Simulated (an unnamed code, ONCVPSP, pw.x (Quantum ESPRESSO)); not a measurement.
Equation-of-state test of one ONCV potential (Be)

```
Element                 : Be (Z = 4)
Generator               : ONCVPSP 4.0.1
Type                    : optimised norm-conserving Vanderbilt (ONCV)
Functional              : PBE
Relativity              : scalar-relativistic
Frozen core             : [He]
Valence charge          : 2
Reference configuration : 2s2
Partial waves           : 2s: rc 2.20 bohr, ncon 4, nbas 8, qcut 3.3 1/bohr, 2 projectors, debl 1.2 Ha; p scattering state at 0.47 Ha: rc 2.10 bohr, ncon 3, nbas 7, qcut 3.6 1/bohr, 2 projectors, debl 3.4 Ha; d scattering state at 0.37 Ha: rc 2.15 bohr, ncon 3, nbas 6, qcut 4.2 1/bohr, 2 projectors, debl 3.5 Ha
Local potential         : polynomial inside 1.70 bohr (lpopt 5, dvloc0 0 Ha)
Core correction         : polynomial model core, fcfact 0.3
```

In the p channel the program set the typed energies aside and used 0.050, 3.450 Ha.

Atomic tests: cutoffs needed: 4.2 Ha and 10 Ha (the cutoffs (Ha) at which the residual kinetic energy of the hardest occupied pseudo-wave falls to 1 and 0.1 mHa per electron) The cutoffs count occupied waves only; projector 2 of the p channel, the hardest unoccupied one, needs 47 Ha at the loose tolerance.; ghost test: no bound ghost flagged; no localised positive-energy state flagged; largest excitation error: -43 meV (all-electron minus pseudo) for 2s0 2p1, out of 4 test configurations.

Crystal test: bcc Be in pw.x 7.5, no spin, 18³ k-points, Fermi–Dirac smearing 0.01 Ry, cutoffs 50/200 Ry. The reference is all-electron LAPW (unnamed code) with the same functional, mesh and smearing; V0 and B0 come from Birch–Murnaghan fits to the pressures at five volumes. Errors are pseudo minus all-electron; Δ is the rms difference of the E(V) curves that follow from these fits, minima aligned, over ±6 % about the mean V0. Mesh and smearing are coarse, so the numbers serve the comparison and aren't converged zero-temperature values; the lattice is a test structure that the element need not adopt.

```tsv
V (Å³/atom)	P all-electron (GPa)	P pseudo (GPa)
7.430	6.89	-1.32
7.625	3.27	-4.29
7.821	0.04	-6.95
8.017	-2.85	-9.31
8.212	-5.43	-11.42
```

All-electron: a0 = 2.501 Å (V0 = 7.82 Å³/atom), B0 = 122.0 GPa.

Pseudopotential: mean pressure error (GPa): -7.04. The pressure does not cross zero within the volumes sampled, so no fit is given. The largest radius (2.20 bohr) exceeds half the bond length (2.05 bohr), so the spheres overlap, which is one possible source of error among others. This is a poor potential for the solid.

Q: At the middle volume, how do free energy and pressure move when the wave cutoff is lowered (ecutrho kept at four times it)?

A:

```csv
cutoff (Ry),shift of F (meV/atom),shift of P (GPa)
22,+13.4,+0.14
30,+9.2,+0.30
40,+3.6,-0.26
```

Input at the middle volume:

```
&control
  calculation='scf', prefix='x', pseudo_dir='./', outdir='./tmp', tstress=.true., disk_io='none'
/
&system
  ibrav=0, nat=1, ntyp=1, ecutwfc=50, ecutrho=200, nbnd=8,
  occupations='smearing', smearing='fd', degauss=0.01
/
&electrons
  conv_thr=1e-09, mixing_beta=0.4, electron_maxstep=70
/
ATOMIC_SPECIES
Be 1.0 Be.UPF
CELL_PARAMETERS angstrom
  -1.25045317 1.25045317 1.25045317
  1.25045317 -1.25045317 1.25045317
  1.25045317 1.25045317 -1.25045317
ATOMIC_POSITIONS crystal
Be 0.0000 0.0000 0.0000
K_POINTS automatic
18 18 18 0 0 0
```

```bash
pw.x < Be.scf.in > Be.scf.out
```

Lines of the output:

```
Message from routine setup:
     using ibrav=0 with symmetry is DISCOURAGED, use correct ibrav instead
     lattice parameter (alat)  =       4.0929  a.u.
     unit-cell volume          =      52.7787 (a.u.)^3
     number of electrons       =         2.00
     number of Kohn-Sham states=            8
     kinetic-energy cutoff     =      50.0000  Ry
     charge density cutoff     =     200.0000  Ry
     scf convergence threshold =      1.0E-09
     Exchange-correlation= PBE
     number of k points=   195  Fermi-Dirac smearing, width (Ry)=  0.0100
     iteration #  1     ecut=    50.00 Ry     beta= 0.40
     total energy              =      -2.62825264 Ry
     estimated scf accuracy    <       0.00060856 Ry
     iteration #  2     ecut=    50.00 Ry     beta= 0.40
     total energy              =      -2.62825116 Ry
     estimated scf accuracy    <       0.00020702 Ry
     iteration #  3     ecut=    50.00 Ry     beta= 0.40
     total energy              =      -2.62826087 Ry
     estimated scf accuracy    <       0.00000059 Ry
     iteration #  4     ecut=    50.00 Ry     beta= 0.40
     the Fermi energy is     8.8771 ev
!    total energy              =      -2.62826100 Ry
     estimated scf accuracy    <          9.2E-10 Ry
     smearing contrib. (-TS)   =      -0.00062091 Ry
     The total energy is F=E-TS. E is the sum of the following terms:
     one-electron contribution =       2.01776745 Ry
     hartree contribution      =       0.00192353 Ry
     xc contribution           =      -1.56716868 Ry
     ewald contribution        =      -3.08016240 Ry
     convergence has been achieved in   4 iterations
          total   stress  (Ry/bohr**3)                   (kbar)     P=      -69.49
     Message from routine punch:
     Nothing written, as per user request (disk_io='none')
```

The run at the middle volume (195 k-points, 4 iterations) took about 2.7 s on one core of a shared host (Intel(R) Xeon(R) 6975P-C, 192 threads, 1512 GiB, load 90).
